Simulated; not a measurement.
Pressure against volume in KHg2

The structure comes from a generated guess, relaxed at this level; another structure or a mixture of phases may lie lower.

Level of theory: DFT PBE, scalar-relativistic, plane waves, PAW. Settings of the last relaxation (3-atom cell): 420 eV, 10×10×8 k points, Gaussian smearing of 0.10 eV, no spin polarisation.

```cif
data_structure
_symmetry_space_group_name_H-M 'P4/mmm'
_symmetry_Int_Tables_number 123
_cell_length_a 4.5923
_cell_length_b 4.5923
_cell_length_c 5.6287
_cell_angle_alpha 90.000
_cell_angle_beta 90.000
_cell_angle_gamma 90.000
_cell_volume 118.70
loop_
_atom_site_label
_atom_site_type_symbol
_atom_site_symmetry_multiplicity
_atom_site_Wyckoff_symbol
_atom_site_fract_x
_atom_site_fract_y
_atom_site_fract_z
_atom_site_occupancy
K1 K 1 a 0.00000 0.00000 0.00000 1
Hg1 Hg 2 e 0.00000 0.50000 0.50000 1
```

The cell was set to several volumes, with shape and atoms relaxed at each where symmetry leaves them free. Pressure is positive in compression, and energies count from the lowest row. No row has a gap on its mesh.

| row | V (Å³/atom) | P (GPa) | ΔE (meV/atom) |
| --- | --- | --- | --- |
| 1 | 34.820 | 1.77 | 21.7 |
| 2 | 36.007 | 1.15 | 10.9 |
| 3 | 37.194 | ? | ? |
| 4 | 38.381 | 0.31 | 1.2 |
| 5 | 39.568 | 0.02 | 0.0 |
| 6 | 40.755 | -0.25 | 0.9 |
| 7 | 41.942 | -0.48 | 3.7 |
| 8 | 43.525 | -0.72 | 9.7 |

Problem. Find B = −V·ΔP/ΔV from rows 4 and 6 and from rows 1 and 2, and from the two its slope B′ and its value B0 at zero pressure.

Solution. Rows 4 and 6 give −(38.381 + 40.755)/2 × (-0.25 − (0.31))/(40.755 − 38.381) = 9.3 GPa at a mean pressure of 0.03 GPa. Rows 1 and 2 give −(34.820 + 36.007)/2 × (1.15 − (1.77))/(36.007 − 34.820) = 18.5 GPa at a mean pressure of 1.46 GPa. So B′ = (18.5 − 9.3)/(1.46 − (0.03)) = 6.43 and B0 = 9.3 − 6.43 × (0.03) = 9.1 GPa. A third-order Birch–Murnaghan fit to all the energies gives B0 = 9.4 GPa and B′ = 5.7.

Problem. Estimate the pressure and energy of row 3.

Solution. From row 5, V0 = 39.568 × (1 + (0.02)/9.1) = 39.655 Å³/atom. Murnaghan's form P = (B0/B′)·[(V0/V)^B′ − 1] gives (9.1/6.43) × [(39.655/37.194)^6.43 − 1] = 0.72 GPa; the computed pressure is 0.64 GPa, so the estimate is off by +0.08 GPa. The work of compression from row 4, with the mean of the two pressures, gives ΔE = 1.2 + (0.72 + 0.31)/2 × (38.381 − 37.194)/160.2 × 1000 = 5.0 meV/atom (1 eV/Å³ = 160.2 GPa); the computed value is 4.4 meV/atom.

Spin–orbit coupling, which can matter for Hg, is left out. All volumes keep the k mesh of the relaxed cell. A later test with randomly moved atoms came back to the same energy, though modes that don't fit the test's cell weren't probed.

Wall-clock times with 3 atoms in the input, where recorded: PBE fixed-volume relaxation (7 runs), 26 to 54 s each; PBE cell relaxation, 32 s. They ran on one thread of Arm Neoverse V2. Launch command: `dft run input.yaml --threads 1 --pin off --max-ram 3072MiB --backend cpu --events-out ev --progress --plain --runs-dir out`. This isn't a like-for-like benchmark. The hosts were shared, so the times are rough. The program was a development build.
